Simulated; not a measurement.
# zincblende-structured LaP

Method: r²SCAN, scalar-relativistic; no spin polarisation; PAW, 500 eV, Γ-centred 6×6×6 mesh, 0.05 eV Gaussian smearing; PAW files: the program's generated set soft_2.

```
La P
1.0
     0.00000    3.31640    3.31640
     3.31640    0.00000    3.31640
     3.31640    3.31640    0.00000
La P
1 1
Direct
  0.00000 0.00000 0.00000
  0.25000 0.25000 0.25000
```

The start was a prototype's sites filled with these elements. The Crystallography Open Database lists the compound in space group Fm-3m (rock salt), so this is a trial structure.

The cell is relaxed to zero pressure at this level.

Elastic constants come from the stress of slightly strained cells with relaxed atoms, in GPa, Voigt order xx, yy, zz, yz, xz, xy in the Cartesian frame of the vectors above.

```
51.24 46.97 46.97  0.00  0.00  0.00
46.97 51.24 46.97  0.00  0.00  0.00
46.97 46.97 51.24  0.00  0.00  0.00
 0.00  0.00  0.00 10.42  0.00  0.00
 0.00  0.00  0.00  0.00 10.42  0.00
 0.00  0.00  0.00  0.00  0.00 10.42
```

Question: Work out the Voigt, Reuss and Hill moduli.

Answer: Voigt: K = (C11 + C22 + C33 + 2(C12 + C13 + C23))/9 = 48 GPa, G = (C11 + C22 + C33 − C12 − C13 − C23 + 3(C44 + C55 + C66))/15 = 7.1 GPa. Reuss, from the compliances S = C⁻¹: K = 48 GPa, G = 4.1 GPa. Hill means: K = 48 GPa, G = 5.6 GPa.

Question: And Young's modulus, Poisson's ratio, Pugh's ratio and the anisotropy?

Answer: E = 9KG/(3K + G) = 16.2 GPa, ν = (3K − 2G)/(6K + 2G) = 0.44, K/G = 8.65 (over the 1.75 that Pugh's rule, made for metals, takes as the line between brittle and ductile), universal anisotropy index 5G_V/G_R + K_V/K_R − 6 = 3.7. The eigenvalues of C are 4.3, 4.3, 10.4, 10.4, 10.4, 145 GPa, all positive.

Question: What sound velocities and Debye temperature follow for a polycrystal?

Answer: With a density of 3.867 g/cm³ (mean mass 84.9 u, 36.48 Å³/atom), K = 48.4 and G = 5.59 GPa from the unrounded constants, v_l = √((K + 4G/3)/ρ) = 3800 m/s and v_t = √(G/ρ) = 1200 m/s. The mean [(1/v_l³ + 2/v_t³)/3]^(−1/3) is 1370 m/s, and θ_D = (ħ/k_B)(6π²/V)^(1/3) v_m ≈ 123 K, with V the volume an atom. This is the low-temperature, elastic estimate.

For a cubic crystal three numbers say it all: C11 = 51.2, C12 = 47.0, C44 = 10.4 GPa. K = (C11 + 2C12)/3 = 48.4 GPa. The two shear moduli are C44 and C′ = (C11 − C12)/2 = 2.1 GPa, so Zener's ratio C44/C′ is 4.89: the crystal is stiffest along ⟨111⟩ and softest along ⟨100⟩. The Cauchy pressure C12 − C44 is 37 GPa; pair forces would make it zero if every atom sat on a centre of inversion, which isn't so here, so internal relaxation also enters.

The equation of state, an independent route, gives B0 = 48 GPa, against 48 GPa here.

Cost: 57 s on 2 threads of Arm Neoverse V2, on a shared host, peak memory 0.6 GiB.

These numbers lack spin–orbit coupling.
